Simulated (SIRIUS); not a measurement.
Wanted: an ASE script for a SIRIUS 7.10.0 run.

```
Task                                        : relaxation of cell and atoms
Functional                                  : RPBE
Dispersion                                  : D3
Potentials or basis                         : PseudoDojo 0.4.1 PBE standard (scalar relativistic)
Cutoff                                      : 1254 eV
Density cutoff                              : 5016 eV
k mesh                                      : 5 × 5 × 5
Occupations                                 : fermi-dirac, width 0.05 eV
Spin                                        : no spin polarisation
Libxc names                                 : ["XC_GGA_X_RPBE", "XC_GGA_C_PBE"]
Energy tol                                  : 1e-08 Ha
Density tol                                 : 1e-06
Mixer                                       : anderson
Mixing beta                                 : 0.7
Max scf                                     : 100
Radial cutoff for the potentials' integrals : 6.5 bohr
Optimizer                                   : BFGS
Fmax                                        : 0.02 eV/Å
Max steps                                   : 30
Target pressure                             : 0 GPa
```

The system is CuO.

```
Cu O
1.0
     0.00000    2.32725    2.32725
     2.32725    0.00000    2.32725
     2.32725    2.32725    0.00000
Cu O
1 1
Direct
  0.00000 0.00000 0.00000
  0.25000 0.25000 0.25000
```

Measurements of this composition are mostly on another form, of space group No. 15.

The input as run:

run.py

```python
import json, subprocess
import numpy as np
from ase import Atoms
from ase.io import read
from ase.calculators.calculator import Calculator, all_changes
from ase.units import Bohr, Hartree, GPa
from ase.calculators.mixing import SumCalculator
from dftd3.ase import DFTD3
from ase.optimize import BFGS
from ase.filters import FrechetCellFilter

class Sirius(Calculator):
    """Writes sirius.json, runs sirius.scf and reads out.json."""
    implemented_properties = ["energy", "free_energy", "forces", "stress", "magmom"]

    def __init__(self, config, files):
        super().__init__()
        self.config, self.files, self.calls = config, files, 0

    def calculate(self, atoms=None, properties=["energy"], system_changes=all_changes):
        super().calculate(atoms, properties, system_changes)
        symbols = atoms.get_chemical_symbols()
        types = list(dict.fromkeys(symbols))
        order = [i for t in types for i, s in enumerate(symbols) if s == t]
        frac = atoms.get_scaled_positions(wrap=False)
        m = atoms.get_initial_magnetic_moments()
        m = m if m.ndim == 2 else np.c_[0 * m, 0 * m, m]
        spin = self.config["parameters"]["num_mag_dims"] > 0
        rows = {t: [list(frac[i]) + (list(m[i]) if spin else []) for i in order if symbols[i] == t] for t in types}
        cell = {"lattice_vectors": (atoms.cell[:] / Bohr).tolist(), "atom_types": types, "atom_files": self.files, "atoms": rows}
        json.dump({**self.config, "unit_cell": cell}, open("sirius.json", "w"), indent=1)
        self.calls += 1
        with open(f"sirius_{self.calls:03d}.out", "w") as log:
            subprocess.run(["sirius.scf", "--input=sirius.json", "--output=out.json"], stdout=log, stderr=subprocess.STDOUT, check=True)
        gs = json.load(open("out.json"))["ground_state"]
        if not gs["converged"]:
            raise RuntimeError("SCF did not converge")
        self.results = {"energy": gs["energy"]["free"] * Hartree, "free_energy": gs["energy"]["free"] * Hartree}
        if "forces" in gs:
            f = np.zeros((len(atoms), 3))
            f[order] = np.array(gs["forces"]) * Hartree / Bohr
            self.results["forces"] = f
        if "stress" in gs:
            s = np.array(gs["stress"]) * Hartree / Bohr**3
            self.results["stress"] = s.flat[[0, 4, 8, 5, 2, 1]]
        if spin:
            self.results["magmom"] = gs["magnetisation"]["total"][2]

atoms = Atoms(['Cu', 'O'],
              cell=[[0.0, 2.32725273, 2.32725273], [2.32725273, 0.0, 2.32725273], [2.32725273, 2.32725273, 0.0]],
              scaled_positions=[[0.0, 0.0, 0.0], [0.25, 0.25, 0.25]], pbc=True)

config = {
    "control": {
        "processing_unit": 'cpu',
        "verbosity": 1,
        "print_forces": True,
        "print_stress": True,
    },
    "parameters": {
        "electronic_structure_method": 'pseudopotential',
        "xc_functionals": ['XC_GGA_X_RPBE', 'XC_GGA_C_PBE'],
        "gk_cutoff": 9.6,
        "pw_cutoff": 19.2,
        "ngridk": [5, 5, 5],
        "shiftk": [0, 0, 0],
        "smearing": 'fermi_dirac',
        "smearing_width": 0.0018374661,
        "num_bands": 20,
        "num_mag_dims": 0,
        "num_dft_iter": 100,
        "energy_tol": 1e-08,
        "density_tol": 1e-06,
    },
    "iterative_solver": {
        "type": 'davidson',
        "min_tolerance": 1e-09,
        "tolerance_scale": [0.1, 0.25],
    },
    "mixer": {
        "type": 'anderson',
        "beta": 0.7,
        "max_history": 8,
    },
    "settings": {
        "tol_ne": 1e-10,
        "pseudo_grid_cutoff": 6.5,
    },
}
dft = Sirius(config, {'O': 'O.json', 'Cu': 'Cu.json'})
atoms.calc = SumCalculator([dft, DFTD3(method="rpbe", damping="d3zero")])
results = {"symbols": atoms.get_chemical_symbols(), "cell": atoms.cell[:].tolist(), "frac": atoms.get_scaled_positions(wrap=False).tolist(), "steps": []}

def note():
    results["steps"].append({"energy": atoms.get_potential_energy(), "cell": atoms.cell[:].tolist(), "positions": atoms.positions.tolist(),
                             "forces": atoms.get_forces().tolist(), "stress": atoms.get_stress().tolist()})
    json.dump(results, open("results.json", "w"))

opt = BFGS(FrechetCellFilter(atoms, scalar_pressure=0.0 * GPa))
opt.attach(note)
results["converged"] = bool(opt.run(fmax=0.02, steps=30))
print("converged:", results["converged"])
print("cell parameters:", atoms.cell.cellpar().round(5))
print("volume per atom (A^3):", round(atoms.get_volume() / len(atoms), 4))
print(atoms.get_scaled_positions().round(6))
json.dump(results, open("results.json", "w"))
```

Potentials or basis: PseudoDojo 0.4.1 PBE standard (scalar relativistic).

Launch:

```console
$ upf_to_json O.upf
$ upf_to_json Cu.upf
$ OMP_NUM_THREADS=1 python run.py
```

Results of the run:

```yaml
Relaxed_volume: 11.70 Å³/atom
Relaxed_cell: a = 3.210 Å, b = 3.210 Å, c = 3.210 Å, α = 60.00°, β = 60.00°, γ = 60.00°
Space_group_after_relaxing_to_0.05_Å: F-43m (No. 216)
Energy_gained_by_relaxing: 25.2 meV/atom
Ionic_steps: 4
Pressure_after_relaxing: -0.1 GPa
Band_gap_on_the_k_mesh: none (metal or under the smearing width)
Dispersion_energy_per_atom: -0.351 eV
```

Caveat: the k mesh is coarse (spacing up to 0.47 Å⁻¹), so the values aren't converged; the potentials were made for another functional, which shifts forces and pressure; an odd number of electrons without spin polarisation forces a metal; a magnetic or distorted state may lie lower; the run has no spin polarisation; semilocal functionals often make such compounds metallic where correlation or magnetic order opens a gap, which also shifts bond lengths; pairwise dispersion overbinds metals, which lowers pressure and volume.

It took 64 s on 1 thread of Arm Neoverse V1, with other jobs on the host, peak memory 0.24 GiB.
